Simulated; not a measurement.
Level of theory: DFT PBE, scalar-relativistic, plane waves, PAW. Settings: cutoff 420 eV, Γ-centred meshes spaced at most about 0.3 Å⁻¹, and about 0.25 Å⁻¹ or finer for metals (2π included), Gaussian smearing. No spin polarisation in the final relaxations.

These are static total energies at zero pressure. All come from trial cells, and lower structures may exist.

Task: Order these relaxed structures of Rb₄SrSn by energy, lowest first, with the energy over the lowest of them.
A.

```xyz
6
Lattice="6.3674 0.0000 0.0000 0.0000 6.3674 0.0000 0.0000 0.0000 11.4666" Properties=species:S:1:pos:R:3 pbc="T T T"
Rb    3.1837    0.0000    2.0799
Rb    3.1837    0.0000    9.3867
Rb    0.0000    3.1837    9.3867
Rb    0.0000    3.1837    2.0799
Sr    0.0000    0.0000    5.7333
Sn    3.1837    3.1837    0.0000
```

B.

```xyz
6
Lattice="7.9241 0.0000 0.0000 -3.9620 6.8624 0.0000 0.0000 0.0000 6.6415" Properties=species:S:1:pos:R:3 pbc="T T T"
Rb    0.0000    4.5750    0.0000
Rb    2.1234    5.8009    3.3208
Rb   -2.1234    5.8009    3.3208
Rb    0.0000    2.1231    3.3208
Sr    3.9620    2.2875    0.0000
Sn    0.0000    0.0000    0.0000
```

C.

```xyz
6
Lattice="0.0000 5.6078 5.6078 5.6078 0.0000 5.6078 5.6078 5.6078 0.0000" Properties=species:S:1:pos:R:3 pbc="T T T"
Rb    7.0341    7.0341    4.1814
Rb    4.1814    7.0341    7.0341
Rb    4.1814    4.1814    4.1814
Rb    7.0341    4.1814    7.0341
Sr    8.4116    8.4116    8.4116
Sn    0.0000    0.0000    0.0000
```

D.

```xyz
6
Lattice="6.9951 0.0000 0.0000 -3.4975 6.0579 0.0000 0.0000 0.0000 7.8261" Properties=species:S:1:pos:R:3 pbc="T T T"
Rb    0.0000    4.0386    6.0402
Rb    0.0000    4.0386    1.7859
Rb    3.4975    2.0193    6.0402
Rb    3.4975    2.0193    1.7859
Sr    0.0000    0.0000    3.9130
Sn    0.0000    0.0000    0.0000
```

Result: D (0 meV/atom), A (93 meV/atom), B (105 meV/atom), C (216 meV/atom). Forms: D P6/mmm; A P4/mmm; B P-6m2; C F-43m. Counting all near atoms (those within 1.25 times the shortest distance at each site; a plus sign parts nearer from farther groups; a slash parts the counts of unlike sites): D has Rb 1+7, Sr 2+12, Sn 2+12; A has Rb 7, Sr 8, Sn 8; B has Rb 8/6+6, Sr 6+12, Sn 6+6; C has Rb 6+6, Sr 16, Sn 16. Even the lowest lies +0.07 eV/atom against the elements.

For metals, differences of a few meV/atom aren't resolved. Cells relaxed within their symmetry can be saddle points. Some types were kept out of the candidates beforehand, so the set may lack a known form.

Time and hardware: 4 of the runs behind this (PBE cell relaxation; inputs of 6 atoms) needed 77 s to 2.3 min of wall time each, on one thread of Arm Neoverse V2. Launch command: `dft run input.yaml --threads 1 --pin off --max-ram 2560MiB --backend cpu --events-out ev --progress --plain --runs-dir out`. The hosts were shared, so the times are rough. The program was a development build.
